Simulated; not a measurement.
**Na2CO3: from a trial structure to a relaxed crystal**

All numbers below come from DFT PBE, scalar-relativistic, plane waves, PAW. Cutoff 420 eV, Γ-centred k mesh, Gaussian smearing, no spin polarisation in the final step.

Na2CO3 was placed on the sites of a reported ScCo3B2 cell (P6/mmm, No. 191), with C in place of Sc, Na in place of B, O in place of Co, at a guessed volume.

```
Na C O
1.0
     5.00543    0.00000    0.00000
    -2.50271    4.33483    0.00000
     0.00000    0.00000    3.04789
Na C O
2 1 3
Cartesian
  0.0000 2.8899 0.0000
  2.5027 1.4449 0.0000
  0.0000 0.0000 0.0000
  2.5027 0.0000 1.5239
  1.2514 2.1674 1.5239
  -1.2514 2.1674 1.5239
```

Steps on the 6×6×6 mesh (6 atoms). 7 of 8 steps are shown, and the free energy counts from the last. Trial steps that were taken back and renewals of the plane-wave basis can be among the rows.

| step | ΔF (meV/atom) | V (Å³/atom) | P (GPa) |
| --- | --- | --- | --- |
| 1 | 138.0 | 11.02 | 12.65 |
| 2 | 71.1 | 11.32 | 7.49 |
| 3 | 34.8 | 11.72 | 2.40 |
| 4 | 25.5 | 11.77 | -0.11 |
| 5 | 6.8 | 11.77 | 1.69 |
| 6 | 1.4 | 11.77 | 0.69 |
| 8 | 0.0 | 11.84 | 0.05 |

A final relaxation ran on a 12×12×10 mesh. The relaxed crystal, P6/mmm (No. 191):

Space group P6/mmm (No. 191). a = 4.788 Å, b = 4.788 Å, c = 3.590 Å, α = 90.00°, β = 90.00°, γ = 120.00°
| atom | site | symmetry | x | y | z |
| --- | --- | --- | --- | --- | --- |
| Na | 2c | -6m2 | 0.3333 | 0.6667 | 0.0000 |
| C | 1a | 6/mmm | 0.0000 | 0.0000 | 0.0000 |
| O | 3g | mmm | 0.5000 | 0.0000 | 0.5000 |

```json
{
  "Volume per atom": "11.88 Å³",
  "Density": "2.47 g/cm³",
  "Energy over the elements": "1.19 eV/atom",
  "Gap on the 12×12×10 mesh": "0 eV (a metal)"
}
```

Energies over the elements count from the elements' standard structures at the same level (O₂ as a molecule), with no empirical corrections.

The final run used a 12×12×10 mesh on its 6-atom cell and 0.10 eV smearing. For metals, differences of a few meV/atom aren't resolved.

A structure relaxed within its symmetry needn't be a true minimum.

Cost: 3 runs of about 1.1 core-minutes in all, on Arm Neoverse V1 (shared hosts).